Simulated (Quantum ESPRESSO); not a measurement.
# TePb (Fm-3m): modes at Γ and the response to a field, part 4 of 5

Which modes does TePb (Fm-3m) have at the zone centre?

Quantum ESPRESSO 7.5; DFT PBE, scalar-relativistic, plane waves, GBRV ultrasoft pseudopotentials.

So far. Step 6 (Zone-centre analysis): The rule moves no optical mode by more than 0.1 cm⁻¹. Step 8 (The LO-TO splitting (1 0 0)): The field moves one mode, from 20 to 105 cm⁻¹; the others stay.

**10. Zone-centre response, volume × 0.94**

It starts from a fresh copy of the ground state of step 9.

ph.in

```
phonons
&INPUTPH
  prefix = 'x'
  outdir = './tmp'
  fildyn = 's.dyn'
  tr2_ph = 1.0d-18
  epsil  = .true.
/
0.000000000000 0.000000000000 0.000000000000
```

Run with:

```
OMP_NUM_THREADS=1 mpirun -n 4 ph.x -nk 4 -in ph.in > ph.out
```

Log:

```text
[banners, grids, parts of the stress and lines that vanish by symmetry left out]
[banner, memory and clock lines left out]
Program PHONON v.7.5

     ./tmp/x.save/

     IMPORTANT: XC functional enforced from input :
     Exchange-correlation= PBE
                           (   1   4   3   4   0   0   0)
     Any further DFT definition will be discarded
     Please, verify this is what you really want

     G-vector sticks info

     negative rho (up, down):  1.585E-02 0.000E+00
     Reading collected, re-writing distributed wavefunctions in ./tmp/

     Number and degeneracy of irreps per q-point
       N         xq(1)         xq(2)         xq(3)   N irreps
       1   0.000000000   0.000000000   0.000000000       2
        3   3

     Calculation of q =    0.0000000   0.0000000   0.0000000

     phonons

     bravais-lattice index     =            0
     lattice parameter (alat)  =       8.5901  a.u.
     unit-cell volume          =     448.2142 (a.u.)^3
     number of atoms/cell      =            2
     number of atomic types    =            2
     kinetic-energy cut-off    =      50.0000  Ry
     charge density cut-off    =     400.0000  Ry
     convergence threshold     =      1.0E-18
     beta                      =       0.7000
     number of iterations used =            4
     Exchange-correlation= PBE
                           (   1   4   3   4   0   0   0)

     celldm(1)=    8.59014  celldm(2)=    0.00000  celldm(3)=    0.00000
     celldm(4)=    0.00000  celldm(5)=    0.00000  celldm(6)=    0.00000

     crystal axes: (cart. coord. in units of alat)
               a(1) = ( -0.7071  0.0000  0.7071 )
               a(2) = (  0.0000  0.7071  0.7071 )
               a(3) = ( -0.7071  0.7071  0.0000 )

     reciprocal axes: (cart. coord. in units 2 pi/alat)
               b(1) = ( -0.7071 -0.7071  0.7071 )
               b(2) = (  0.7071  0.7071  0.7071 )
               b(3) = ( -0.7071  0.7071 -0.7071 )

     Atoms inside the unit cell:

     Cartesian axes

     site n.  atom      mass           positions (alat units)
        1  Te    127.6000   tau(    1) = (   -0.70711    0.70711    0.70711  )
        2  Pb    207.2000   tau(    2) = (    0.00000    0.00000    0.00000  )

     Computing dynamical matrix for
                    q = (   0.0000000   0.0000000   0.0000000 )

     49 Sym.Ops. (with q -> -q+G )

     G cutoff =  747.6540  (  60495 G-vectors)     FFT grid: ( 60, 60, 60)
     G cutoff =  373.8270  (  21547 G-vectors)  smooth grid: ( 40, 40, 40)
     number of k points=    29
                       cart. coord. in units 2pi/alat
        k(    1) = (   0.0000000   0.0000000   0.0000000), wk =   0.0039062
        k(    2) = (  -0.0883883   0.0883883  -0.0883883), wk =   0.0312500
        k(    3) = (  -0.1767767   0.1767767  -0.1767767), wk =   0.0312500
        [... further k-points left out ...]

     PseudoPot. # 1 for Te read from file:
     ./pseudo/Te.upf
     Pseudo is Ultrasoft + core correction, Zval =  6.0
     Using radial grid of  891 points,  5 beta functions with:
                l(1) =   0
                l(2) =   0
                l(3) =   1
                l(4) =   1
                l(5) =   2
     Q(r) pseudized with  6 coefficients,  rinner =    1.800   1.800   1.800
                                                       1.800   1.800

     PseudoPot. # 2 for Pb read from file:
     ./pseudo/Pb.upf
     Pseudo is Ultrasoft + core correction, Zval = 14.0
     Using radial grid of  899 points,  6 beta functions with:
                l(1) =   0
                l(2) =   0
                l(3) =   1
                l(4) =   1
                l(5) =   2
                l(6) =   2
     Q(r) pseudized with  6 coefficients,  rinner =    1.000   1.000   1.000
                                                       1.000   1.000

     Mode symmetry, O_h (m-3m)  point group:

     Electric field:
     Dielectric constant
     Born effective charges as d Force / d E

     Atomic displacements:
     There are    2 irreducible representations

     Representation     1      3 modes -  To be done

     Representation     2      3 modes -  To be done

     Alpha used in Ewald sum =   2.8000

     negative rho (up, down):  1.585E-02 0.000E+00

     Electric Fields Calculation

      iter #   1   av.it.:   7.7
      thresh= 1.000E-02 alpha_mix =  0.700 |ddv_scf|^2 =  1.377E-07

      iter #   2   av.it.:  16.0
      thresh= 3.711E-05 alpha_mix =  0.700 |ddv_scf|^2 =  1.515E-08

      iter #   3   av.it.:  16.2
      thresh= 1.231E-05 alpha_mix =  0.700 |ddv_scf|^2 =  1.850E-09

      iter #   4   av.it.:  15.9
      thresh= 4.301E-06 alpha_mix =  0.700 |ddv_scf|^2 =  1.820E-10

      iter #   5   av.it.:  15.7
      thresh= 1.349E-06 alpha_mix =  0.700 |ddv_scf|^2 =  5.447E-13

      iter #   6   av.it.:  16.3
      thresh= 7.380E-08 alpha_mix =  0.700 |ddv_scf|^2 =  2.780E-15

      iter #   7   av.it.:  15.9
      thresh= 5.272E-09 alpha_mix =  0.700 |ddv_scf|^2 =  2.137E-16

      iter #   8   av.it.:  15.9
      thresh= 1.462E-09 alpha_mix =  0.700 |ddv_scf|^2 =  1.654E-18

      iter #   9   av.it.:  16.7
      thresh= 1.286E-10 alpha_mix =  0.700 |ddv_scf|^2 =  5.458E-20

     End of electric fields calculation

          Dielectric constant in cartesian axis

          (      31.377346078      -0.000000000      -0.000000000 )
          (      -0.000000000      31.377346078       0.000000000 )
          (      -0.000000000       0.000000000      31.377346078 )

          Effective charges (d Force / dE) in cartesian axis without acoustic sum rule applied (asr)

           atom    1  Te    Mean Z*:       -5.84149
      Ex  (       -5.84149       -0.00000       -0.00000 )
      Ey  (       -0.00000       -5.84149       -0.00000 )
      Ez  (       -0.00000       -0.00000       -5.84149 )
           atom    2  Pb    Mean Z*:        5.79723
      Ex  (        5.79723       -0.00000        0.00000 )
      Ey  (       -0.00000        5.79723       -0.00000 )
      Ez  (        0.00000       -0.00000        5.79723 )

          Effective charges Sum: Mean:       -0.04426
             -0.04426       -0.00000       -0.00000
             -0.00000       -0.04426       -0.00000
             -0.00000       -0.00000       -0.04426

          Effective charges (d Force / dE) in cartesian axis with asr applied:
           atom    1  Te    Mean Z*:       -5.81936
      E*x (       -5.81936       -0.00000       -0.00000 )
      E*y (       -0.00000       -5.81936        0.00000 )
      E*z (       -0.00000       -0.00000       -5.81936 )
           atom    2  Pb    Mean Z*:        5.81936
      E*x (        5.81936        0.00000        0.00000 )
      E*y (        0.00000        5.81936       -0.00000 )
      E*z (        0.00000        0.00000        5.81936 )

     Representation #   1 modes #   1   2   3

     Self-consistent Calculation

      iter #   1   av.it.:   8.4
      thresh= 1.000E-02 alpha_mix =  0.700 |ddv_scf|^2 =  6.306E-07

      iter #   2   av.it.:  17.3
      thresh= 7.941E-05 alpha_mix =  0.700 |ddv_scf|^2 =  2.244E-07

      iter #   3   av.it.:  16.8
      thresh= 4.737E-05 alpha_mix =  0.700 |ddv_scf|^2 =  1.662E-10

      iter #   4   av.it.:  17.5
      thresh= 1.289E-06 alpha_mix =  0.700 |ddv_scf|^2 =  9.625E-12

      iter #   5   av.it.:  17.5
      thresh= 3.102E-07 alpha_mix =  0.700 |ddv_scf|^2 =  8.029E-13

[...]
End of self-consistent calculation

     Convergence has been achieved

     Representation #   2 modes #   4   5   6

     Self-consistent Calculation

[...]
iter #   2   av.it.:  16.3
      thresh= 1.075E-05 alpha_mix =  0.700 |ddv_scf|^2 =  1.842E-09

      iter #   3   av.it.:  16.8
      thresh= 4.292E-06 alpha_mix =  0.700 |ddv_scf|^2 =  1.134E-10

      iter #   4   av.it.:  16.9
      thresh= 1.065E-06 alpha_mix =  0.700 |ddv_scf|^2 =  3.902E-12

      iter #   5   av.it.:  17.0
      thresh= 1.975E-07 alpha_mix =  0.700 |ddv_scf|^2 =  6.074E-14

      iter #   6   av.it.:  16.5
      thresh= 2.464E-08 alpha_mix =  0.700 |ddv_scf|^2 =  1.304E-15

      iter #   7   av.it.:  16.9
      thresh= 3.611E-09 alpha_mix =  0.700 |ddv_scf|^2 =  3.274E-17

      iter #   8   av.it.:  16.9
      thresh= 5.722E-10 alpha_mix =  0.700 |ddv_scf|^2 =  4.955E-19

     End of self-consistent calculation

     Convergence has been achieved

     Number of q in the star =    1
     List of q in the star:
          1   0.000000000   0.000000000   0.000000000

          Dielectric constant in cartesian axis

          (      31.377346078      -0.000000000      -0.000000000 )
          (      -0.000000000      31.377346078       0.000000000 )
          (      -0.000000000       0.000000000      31.377346078 )

          Effective charges (d Force / dE) in cartesian axis without acoustic sum rule applied (asr)

           atom    1  Te    Mean Z*:       -5.84149
      Ex  (       -5.84149       -0.00000       -0.00000 )
      Ey  (       -0.00000       -5.84149       -0.00000 )
      Ez  (       -0.00000       -0.00000       -5.84149 )
           atom    2  Pb    Mean Z*:        5.79723
      Ex  (        5.79723       -0.00000        0.00000 )
      Ey  (       -0.00000        5.79723       -0.00000 )
      Ez  (        0.00000       -0.00000        5.79723 )

          Effective charges Sum: Mean:       -0.04426
             -0.04426       -0.00000       -0.00000
             -0.00000       -0.04426       -0.00000
             -0.00000       -0.00000       -0.04426

          Effective charges (d Force / dE) in cartesian axis with asr applied:
           atom    1  Te    Mean Z*:       -5.81936
      E*x (       -5.81936       -0.00000       -0.00000 )
      E*y (       -0.00000       -5.81936        0.00000 )
      E*z (       -0.00000       -0.00000       -5.81936 )
           atom    2  Pb    Mean Z*:        5.81936
      E*x (        5.81936        0.00000        0.00000 )
      E*y (        0.00000        5.81936       -0.00000 )
      E*z (        0.00000        0.00000        5.81936 )

     Diagonalizing the dynamical matrix

     q = (    0.000000000   0.000000000   0.000000000 )

 **************************************************************************
     freq (    1) =      -0.012089 [THz] =      -0.403246 [cm-1]
     freq (    2) =      -0.012089 [THz] =      -0.403246 [cm-1]
     freq (    3) =      -0.012089 [THz] =      -0.403246 [cm-1]
     freq (    4) =       1.500937 [THz] =      50.065872 [cm-1]
     freq (    5) =       1.500937 [THz] =      50.065872 [cm-1]
     freq (    6) =       1.500937 [THz] =      50.065872 [cm-1]
 **************************************************************************

     Mode symmetry, O_h (m-3m)  point group:

     freq (   1-   3) =         -0.4  [cm-1]   --> T_1u G_15  G_4- I
     freq (   4-   6) =         50.1  [cm-1]   --> T_1u G_15  G_4- I
```

Run time: 2.8 min. Hardware: 4 MPI ranks of Arm Neoverse V2, shared host; 11 min of CPU time.

Read from the output:

* miss of the charge sum rule: 0.04426 e
* largest acoustic frequency at the zone centre before the sum rule: -0.4 cm⁻¹
* highest optical zone-centre mode (no LO-TO term): 50.07 cm⁻¹
* lowest optical zone-centre mode: 50.07 cm⁻¹
* mean high-frequency dielectric constant: 31.38
* largest Born charge in size (third of the trace): 5.841 e

Born charge (rows field, columns displacement), before the sum rule (e), principal values of the symmetric part by kind of site:

| atom | atoms with these values | low | middle | high | mean |
| --- | --- | --- | --- | --- | --- |
| Te1 | 1 | -5.84 | -5.84 | -5.84 | -5.84 |
| Pb2 | 1 | 5.80 | 5.80 | 5.80 | 5.80 |

In full for Pb2:

```
5.80 0.00 0.00
0.00 5.80 0.00
0.00 0.00 5.80
```

High-frequency dielectric tensor:

```
31.38  0.00  0.00
 0.00 31.38  0.00
 0.00  0.00 31.38
```

The highest optical mode without the LO-TO term lies at 50.1 cm⁻¹.

**11. Ground state, volume × 0.97**

scf.in

```
&CONTROL
  calculation = 'scf'
  prefix      = 'x'
  outdir      = './tmp'
  pseudo_dir  = './pseudo'
  tprnfor     = .true.
  tstress     = .true.
/
&SYSTEM
  ibrav       = 0
  nat         = 2
  ntyp        = 2
  ecutwfc     = 50.0
  ecutrho     = 400.0
  occupations = 'fixed'
  nbnd        = 12
/
&ELECTRONS
  conv_thr         = 1.0d-12
  mixing_beta      = 0.7
  electron_maxstep = 100
/
ATOMIC_SPECIES
 Te    127.6000  Te.upf
 Pb    207.2000  Pb.upf
CELL_PARAMETERS angstrom
    -3.248136746    0.000000000    3.248136746
     0.000000000    3.248136746    3.248136746
    -3.248136746    3.248136746    0.000000000
ATOMIC_POSITIONS crystal
 Te     0.500000000   0.500000000   0.500000000
 Pb     0.000000000   0.000000000   0.000000000
K_POINTS automatic
 8 8 8 0 0 0
```

Run with:

```
OMP_NUM_THREADS=1 mpirun -n 4 pw.x -nk 4 -in scf.in > scf.out
```

Log:

```text
[banners, grids, parts of the stress and lines that vanish by symmetry left out]
[banner, memory and clock lines left out]
Program PWSCF v.7.5

[...]
kinetic-energy cutoff     =      50.0000  Ry
     charge density cutoff     =     400.0000  Ry
     scf convergence threshold =      1.0E-12
[...]
Exchange-correlation= SLA  PW   PBE  PBE
                           (   1   4   3   4   0   0   0)
[...]
48 Sym. Ops., with inversion, found
[...]
number of k points=    29
[...]
End of self-consistent calculation
[...]
highest occupied, lowest unoccupied level (ev):     7.2431    7.9835
!    total energy              =    -190.71618129 Ry
[...]
convergence has been achieved in  12 iterations
[...]
atom    1 type  1   force =    -0.00000000   -0.00000000    0.00000000
     atom    2 type  2   force =     0.00000000    0.00000000    0.00000000
     Total force =     0.000000     Total SCF correction =     0.000000
[...]
total   stress  (Ry/bohr**3)                   (kbar)     P=       12.46
[...]
XML data file, charge density, pseudopotentials, collected wavefunctions
```

It took 10 s on 4 MPI ranks; 41 s of CPU time.

Numbers from this step:

- volume per atom: 34.27 Å³
- pressure: 1.246 GPa
- gap on the k-mesh: 0.7404 eV

**12. Linear response at Γ, volume × 0.97**

It starts from a fresh copy of the ground state of step 11.

ph.in is that of step 10.

Run with:

```
OMP_NUM_THREADS=1 mpirun -n 4 ph.x -nk 4 -in ph.in > ph.out
```

Log:

```text
[banners, grids, parts of the stress and lines that vanish by symmetry left out]
[banner, memory and clock lines left out]
Program PHONON v.7.5

[...]
Exchange-correlation= PBE
                           (   1   4   3   4   0   0   0)
[...]
kinetic-energy cut-off    =      50.0000  Ry
     charge density cut-off    =     400.0000  Ry
     convergence threshold     =      1.0E-18
[...]
Exchange-correlation= PBE
                           (   1   4   3   4   0   0   0)
[...]
q = (   0.0000000   0.0000000   0.0000000 )
     49 Sym.Ops. (with q -> -q+G )
     G cutoff =  763.4781  (  62487 G-vectors)     FFT grid: ( 60, 60, 60)
     G cutoff =  381.7391  (  22219 G-vectors)  smooth grid: ( 40, 40, 40)
     number of k points=    29
[...]
Mode symmetry, O_h (m-3m)  point group:
[...]
Dielectric constant
[...]
End of electric fields calculation
          Dielectric constant in cartesian axis
[...]
Ey  (        0.00000       -5.78777       -0.00000 )
      Ez  (       -0.00000        0.00000       -5.78777 )
           atom    2  Pb    Mean Z*:        5.75770
      Ex  (        5.75770       -0.00000       -0.00000 )
      Ey  (        0.00000        5.75770        0.00000 )
      Ez  (       -0.00000        0.00000        5.75770 )
          Effective charges Sum: Mean:       -0.03007
[...]
Effective charges (d Force / dE) in cartesian axis with asr applied:
           atom    1  Te    Mean Z*:       -5.77274
[...]
atom    2  Pb    Mean Z*:        5.77274
[...]
q = (    0.000000000   0.000000000   0.000000000 )
[...]
freq (    1) =      -0.027278 [THz] =      -0.909905 [cm-1]
     freq (    2) =      -0.027278 [THz] =      -0.909905 [cm-1]
     freq (    3) =      -0.027278 [THz] =      -0.909905 [cm-1]
     freq (    4) =       1.119176 [THz] =      37.331688 [cm-1]
     freq (    5) =       1.119176 [THz] =      37.331688 [cm-1]
     freq (    6) =       1.119176 [THz] =      37.331688 [cm-1]
[...]
Mode symmetry, O_h (m-3m)  point group:
     freq (   1-   3) =         -0.9  [cm-1]   --> T_1u G_15  G_4- I
     freq (   4-   6) =         37.3  [cm-1]   --> T_1u G_15  G_4- I
```

The job ended after 2.8 min (4 MPI ranks).

Read from the output:

| Item | Value |
| --- | --- |
| miss of the charge sum rule | 0.03007 e |
| largest acoustic frequency at the zone centre before the sum rule | -0.91 cm⁻¹ |
| highest optical zone-centre mode (no LO-TO term) | 37.33 cm⁻¹ |
| lowest optical zone-centre mode | 37.33 cm⁻¹ |
| mean high-frequency dielectric constant | 29.15 |
| largest Born charge in size (third of the trace) | 5.788 e |

Born charge (rows field, columns displacement), before the sum rule (e), principal values of the symmetric part by kind of site:

| atom | atoms with these values | low | middle | high | mean |
| --- | --- | --- | --- | --- | --- |
| Te1 | 1 | -5.79 | -5.79 | -5.79 | -5.79 |
| Pb2 | 1 | 5.76 | 5.76 | 5.76 | 5.76 |

In full for Te1:

```
-5.79  0.00  0.00
 0.00 -5.79  0.00
 0.00  0.00 -5.79
```

The highest optical mode without the LO-TO term lies at 37.3 cm⁻¹, -12.7 from the run before.

**13. Self-consistent run for the response, volume × 1.03**

scf.in, as its differences from that of step 11:

```diff
@@ -26,5 +26,5 @@
 CELL_PARAMETERS angstrom
-    -3.248136746    0.000000000    3.248136746
-     0.000000000    3.248136746    3.248136746
-    -3.248136746    3.248136746    0.000000000
+    -3.313773354    0.000000000    3.313773354
+     0.000000000    3.313773354    3.313773354
+    -3.313773354    3.313773354    0.000000000
 ATOMIC_POSITIONS crystal
```

Run with:

```
OMP_NUM_THREADS=1 mpirun -n 4 pw.x -nk 4 -in scf.in > scf.out
```

Log:

```text
[banners, grids, parts of the stress and lines that vanish by symmetry left out]
[banner, memory and clock lines left out]
Program PWSCF v.7.5

[...]
kinetic-energy cutoff     =      50.0000  Ry
     charge density cutoff     =     400.0000  Ry
     scf convergence threshold =      1.0E-12
[...]
Exchange-correlation= SLA  PW   PBE  PBE
                           (   1   4   3   4   0   0   0)
[...]
48 Sym. Ops., with inversion, found
[...]
number of k points=    29
[...]
End of self-consistent calculation
[...]
highest occupied, lowest unoccupied level (ev):     6.3904    7.2466
!    total energy              =    -190.71625576 Ry
[...]
convergence has been achieved in  14 iterations
[...]
atom    1 type  1   force =     0.00000000    0.00000000    0.00000000
     atom    2 type  2   force =    -0.00000000    0.00000000   -0.00000000
     Total force =     0.000000     Total SCF correction =     0.000000
[...]
total   stress  (Ry/bohr**3)                   (kbar)     P=      -10.88
[...]
XML data file, charge density, pseudopotentials, collected wavefunctions
```

The job ended after 12 s (4 MPI ranks; 46 s of CPU time).

This step gave:

- volume per atom: 36.39 Å³
- pressure: -1.088 GPa
- gap on the k-mesh: 0.8562 eV

[end of part 4 of 5]

[Host names and launcher messages were left out of these logs when they were recorded.]

[Logs are printed without paths, hosts, clocks, repeated set-up lines and the standing remarks that a program may print on its own settings, such as how far it seeks lower states.]

[Hosts, paths, dates, database ids (printed as entryN), source tags and the programs' standing remarks are cut or masked in the printed files.]
